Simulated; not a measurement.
input.yaml

```yaml
crystal:
  lattice:
    - [4.6735112553, 0.0, 0.0]
    - [-2.3367556276, 4.047379472, 0.0]
    - [0.0, 0.0, 2.8648623995]
  atoms:
    - { symbol: Ta, position: [0.0, 0.0, 0.0] }
    - { symbol: Ta, position: [0.3333333333, 0.6666666667, 0.5] }
    - { symbol: Ta, position: [0.6666666667, 0.3333333333, 0.5] }
hamiltonian:
  xc: pbesol
  pseudopotentials:
    kind: paw
    paw:
      Ta: "pseudopotentials/Ta.paw"
basis:
  ecutwfc: 420
  fft_grid_basis: typed
kpoints:
  mp_grid: { grid: [8, 8, 11], shift: [0, 0, 0] }
magnetization:
  spin_polarized: false
scf:
  occupations: { method: fermi_dirac, width: 0.1 }
relax:
  max_steps: 60
  f_tol: 0.01
  cell: {}
```

Terminal output

```
Warning: the record states the generating functional pbe (its physics header spells it `PBE`), which answers neither for hamiltonian.xc's functional nor for the pbesol family's — results may be inconsistent (PPs are generated against a specific XC)
Engine: dft, aarch64-unknown-linux-gnu
Pseudopotentials: kind: paw
Pseudopotential: Ta, paw, valence charge 13, recommended cutoff 420 eV (normal) 
Functional definition: PBEsol
  exchange = pbesol_x
  correlation = pbesol_c
Crystal: 3 atoms, lattice volume = 54.190 Å³
Basis set: ecut = 420 eV, 1071 PW (Γ), exchange–correlation on 64×64×40 points (8 copies of the dense FFT grid, shifted against one another)
Bands: 24, of which v1, the nominal top of the filled ones, is band 20 counted from 1 (19 counted from 0)
Symmetry: 24 space group operations
Space group: P6/mmm (ITA 191), of the structure as read, at distance tolerance 3.8e-5 Å
k-points: 60 of 704
Non-local potential: Ta, projectors of the file, l = 0: 3, l = 1: 2, l = 2: 2, l = 3: 1
PAW form: soft (Blöchl's): semilocal exchange-correlation on the pseudo side does not see the compensation charge
PAW frozen core: Ta, regenerated for the run's functional, and the local potential with it (the file was generated under x = pbe(κ = 0.804, μ = 0.2195149727645171), c = pbe(β = 0.06672455060314922))
PAW one-centre angular grid: Ta, 590 points (default); XC on 64 Gauss nodes
Initial density: superposition of atomic densities (neutral atoms: chi_scale 0, normalization atom), corrected by the library's trained network
Initial wavefunctions: pseudopotential atomic-orbital guess
Functional: x = pbesol(κ = 0.804, μ = 0.12345679012345678), c = pbesol(β = 0.046)
SCF iter   1: F=—  HF=-29418.599967 eV  |F-HF|=—  |Δ(HF+E_count)|=         —  Δρ=1.30e-2  dr2=1.94e-1  ethr=1.77e-3  ⟨swp⟩=4.8  Hψ=5959  notcnv=0
SCF iter   2: F=—  HF=-29418.587639 eV  |F-HF|=—  |Δ(HF+E_count)|=   1.23e-2  Δρ=9.07e-3  dr2=1.13e-1  ethr=4.97e-4  ⟨swp⟩=1.0  Hψ=1920  notcnv=0
SCF iter   3: F=—  HF=-29418.571520 eV  |F-HF|=—  |Δ(HF+E_count)|=   1.61e-2  Δρ=1.61e-3  dr2=9.53e-4  ethr=2.89e-4  ⟨swp⟩=2.0  Hψ=1838  notcnv=0
SCF iter   4: F=—  HF=-29418.571398 eV  |F-HF|=—  |Δ(HF+E_count)|=   1.22e-4  Δρ=2.90e-4  dr2=1.07e-4  ethr=2.44e-6  ⟨swp⟩=2.0  Hψ=1921  notcnv=0
SCF iter   5: F=—  HF=-29418.571379 eV  |F-HF|=—  |Δ(HF+E_count)|=   1.85e-5  Δρ=6.32e-5  dr2=3.70e-6  ethr=2.73e-7  ⟨swp⟩=2.1  Hψ=1765  notcnv=0
SCF iter   6: F=—  HF=-29418.571402 eV  |F-HF|=—  |Δ(HF+E_count)|=   2.31e-5  Δρ=1.26e-5  dr2=6.56e-8  ethr=2.56e-10  ⟨swp⟩=3.4  Hψ=6002  notcnv=0
SCF iter   7: F=-29418.571402 eV  HF=-29418.571402 eV  |F-HF|=1.24e-9  |Δ(HF+E_count)|=   9.90e-9  Δρ=2.71e-6  dr2=2.42e-9  ethr=1.68e-10  ⟨swp⟩=2.4  Hψ=5030  notcnv=0
SCF 1 converged in 7 iterations: F = -29418.571402 eV  dr2 = 2.42e-9
relax step   1: F+E_penalty+E_count = -29418.57140248 eV  Δ(F+E_penalty+E_count) = +0.000e0 eV  max|allowed force component| = 7.093e-17 eV/Å  Δτ_max = 0.0000 Å  P = -0.400 GPa  Ω = 54.190 Å³  (7 SCF iters, dr2 threshold 1.00e-7 eV, accepted)
...
SCF iter   1: F=—  HF=-29418.835857 eV  |F-HF|=—  |Δ(HF+E_count)|=         —  Δρ=3.51e-4  dr2=1.76e-6  ethr=4.63e-8  ⟨swp⟩=3.8  Hψ=9948  notcnv=0
SCF iter   2: F=—  HF=-29418.835869 eV  |F-HF|=—  |Δ(HF+E_count)|=   1.16e-5  Δρ=1.75e-4  dr2=4.31e-7  ethr=4.52e-9  ⟨swp⟩=1.0  Hψ=1440  notcnv=0
SCF iter   3: F=—  HF=-29418.835873 eV  |F-HF|=—  |Δ(HF+E_count)|=   4.08e-6  Δρ=1.91e-6  dr2=8.27e-10  ethr=1.11e-9  ⟨swp⟩=1.3  Hψ=1634  notcnv=0
SCF iter   4: F=—  HF=-29418.835873 eV  |F-HF|=—  |Δ(HF+E_count)|=  5.35e-10  Δρ=4.73e-7  dr2=1.64e-10  ethr=2.12e-12  ⟨swp⟩=2.1  Hψ=2536  notcnv=0
iter 5 did not close the SCF: its close was put off for the readings that it lacked (scf_convergence_deferred on its scf_iter line)
SCF iter   5: F=-29418.835873 eV  HF=-29418.835873 eV  |F-HF|=0.00e0  |Δ(HF+E_count)|=  3.64e-12  Δρ=1.92e-7  dr2=1.58e-11  ethr=1.00e-12  ⟨swp⟩=1.1  Hψ=1449  notcnv=0
SCF iter   6: F=-29418.835873 eV  HF=-29418.835873 eV  |F-HF|=1.82e-11  |Δ(HF+E_count)|=  1.09e-11  Δρ=5.13e-8  dr2=1.51e-12  ethr=1.00e-12  ⟨swp⟩=4.0  Hψ=5938  notcnv=0
SCF 6 converged in 6 iterations: F = -29418.835873 eV  dr2 = 1.51e-12
relax step   6: F+E_penalty+E_count = -29418.83587301 eV  Δ(F+E_penalty+E_count) = -5.057e-4 eV  max|allowed force component| = 3.084e-17 eV/Å  Δτ_max = 0.0000 Å  P = +0.008 GPa  Ω = 53.994 Å³  stress off target by 2.35e-2 GPa  SCF on the basis re-selected at this cell (its energy is not comparable with the rows above)  (6 SCF iters)
basis re-selected at this cell: Δ(F+E_penalty+E_count) = -5.057e-4 eV, ΔP = +0.006 GPa vs the last step (what re-selecting the basis moved, of the pressure what is left beyond the Pulay correction that the steps carried, after the strain that the cell walked since its last selection, with what the two solves' SCF thresholds leave and, on support functions, any second-order correction that the steps lacked; it is no measure of the basis error at this ecutwfc). The dense FFT grid was sized anew with the basis: this SCF ran on 36×36×20 points, the steps before it on 32×32×20, so part of this shift can come from that change (see relax.cell in the input reference). This SCF's stress stands 2.35e-2 GPa from its target on what of the cell is left free (relax.cell.stress_tol is 5.00e-2 GPa) and its largest allowed force component is 3.08e-17 eV/Å (relax.f_tol is 1.00e-2 eV/Å): within both
SCF converged after 6 iterations
Free energy (F): -29418.835873 eV
Harris-Foulkes:  -29418.835873 eV  (|F-HF|=1.82e-11)
Internal energy: -29418.732880 eV  (E = F + TS)
E sigma→0 (E₀):  -29418.784377 eV
Entropy (-TS):   -0.102993 eV (-34.331 meV/atom)
Fermi energy:    18.788076 eV
--- Per-component energies (eV) ---
  E_band       = -315.431998
  E_kinetic    = 1099.332554
  E_local      = -1666.280287  (includes V_loc(G=0)·N_el)
  E_nonlocal   = 53.517488
  E_hartree    = 577.592276
  E_xc         = -650.953613
  E_vxc        = -611.443976  (∫ρ·V_xc dr)
  E_paw        = -24817.904353  (= ΣΔE_a)
  E_vpaw       = -345.742781  (= ΣTr[D̂ρ^β])
  E_aug_tail   = 0.000449  (compensation charges beyond the density's cutoff)
  E_ewald      = -4014.678333
  E_core_change = 0.640939  (= ΣΔE_core)
  E_smearing   = -0.102993  (= −TS)
  E_closure    = 0.000000  (closes the sum)
  Σ components = -29418.835873   (vs F -29418.835873, Δ=0.00e0)
--- Forces (eV/Å), atoms counted from 1 ---
  atom   1  Ta    -0.00000000     0.00000000     0.00000000
  atom   2  Ta     0.00000000    -0.00000000     0.00000000
  atom   3  Ta    -0.00000000     0.00000000     0.00000000
  max |Σ_I F_I| component: 1.85e-17 eV/Å
--- Stress (GPa, compression-positive) ---
        0.023524       0.000000       0.000000
        0.000000       0.023524       0.000000
        0.000000       0.000000      -0.022143
  P = ⅓ Tr σ = 0.0083 GPa (0.083 kbar)
--- Relaxed structure (5 steps of the walk, 5 accepted, 1 SCFs on fresh bases) ---
  F+E_penalty+E_count = -29418.83587301 eV   max|allowed force component| = 3.084e-17 eV/Å   (the final SCF, on the basis selected at the relaxed cell)
  cell:  # Å, volume = 53.9937 Å³
    - [4.80633285277798, -2.968778074859004e-11, 0.0]
    - [-2.4031664263632795, 4.162406349564306, 0.0]
    - [0.0, 0.0, 2.698888116592956]
  atoms:
    - { symbol: Ta, position: [1.3056526339308738e-35, -5.287179458296237e-35, 0.0] }
    - { symbol: Ta, position: [0.3333333333333334, 0.6666666666666667, 0.49999999999999994] }
    - { symbol: Ta, position: [0.6666666666666666, 0.3333333333333334, 0.49999999999999994] }
```

The PBEsol relaxation behind this (3 atoms in its input) took 11 s of wall time on 2 threads (processor not recorded). The program was a development build.
